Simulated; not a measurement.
Here are 2 structures of GeClBr, each relaxed with r2SCAN (a PAW code). All cells are spin-unpolarised, without nuclear motion, and some may be hypothetical.

Janus 1T monolayer:
```yaml
crystal:
  lattice:
    - [3.96220, 0.00000, 0.00000]
    - [-1.98110, 3.43136, 0.00000]
    - [0.00000, 0.00000, 29.27131]
  atoms:
    - { symbol: Ge, position: [0.00000, 0.00000, 0.30989] }
    - { symbol: Cl, position: [0.33333, 0.66667, 0.35869] }
    - { symbol: Br, position: [0.66667, 0.33333, 0.25383] }
```
The sheet repeats along a and b alone.

Janus 2H monolayer:
```yaml
crystal:
  lattice:
    - [3.82217, 0.00000, 0.00000]
    - [-1.91109, 3.31010, 0.00000]
    - [0.00000, 0.00000, 29.67905]
  atoms:
    - { symbol: Ge, position: [0.33333, 0.66667, 0.30527] }
    - { symbol: Cl, position: [0.66667, 0.33333, 0.35950] }
    - { symbol: Br, position: [0.66667, 0.33333, 0.24497] }
```
Two periodic directions, a and b.

Q: Which is lowest in energy with r2SCAN, and by how much?

A: Among these cells the lowest with r2SCAN is Janus 1T monolayer, 122 meV an atom below the next, Janus 2H monolayer. Other structures, not computed here, could lie lower.

Q: Does the order change among the functionals that relaxed these cells?

A: Not for the lowest cell. PBEsol, LDA, PBE agree on the lowest cell. PBEsol: Janus 1T monolayer 0, Janus 2H monolayer 112 meV an atom. LDA: Janus 1T monolayer 0, Janus 2H monolayer 112 meV an atom.

Q: What gaps does HSE06 give on these cells?

A: Janus 1T monolayer: 3.40 i (K–Γ (0.56) → Γ); Janus 2H monolayer: 3.52 i (K–Γ (0.60) → K) (eV; d direct, i indirect).

Q: What gaps does PBE give on these cells?

A: Janus 1T monolayer: 2.54 i (K–Γ (0.60) → Γ); Janus 2H monolayer: 2.74 i (K–Γ (0.60) → K) (eV; d direct, i indirect).

Spin-orbit coupling is left out.

Where an edge lies off the special points, it is a point of the mesh or the k point where a search put PBE's edge or least direct gap, reused for the other functionals, whose own edges may lie a little apart.

The meshes of the hybrids are coarse, so their gaps aren't converged to the digits shown.

Run times: 16 timed runs behind this (inputs of 3 atoms) took 7.6 s to 4.8 min of wall time each (median 35 s), on 4 threads of Intel Xeon Platinum 8259CL (Skylake/Cascade Lake), where recorded. For example: PBE band structure (2 runs), 7.6 to 12 s each; r2SCAN single point (2 runs), 16 to 25 s each; PBEsol relaxation (2 runs), 13 to 33 s each; PBE relaxation (2 runs), 38 to 66 s each; r2SCAN relaxation (2 runs), 33 to 87 s each; HSE06 single point (2 runs), 2.8 to 4.2 min each. Each time covers all that its run computed. Some hosts were shared, so the times are rough. The program was a development build.
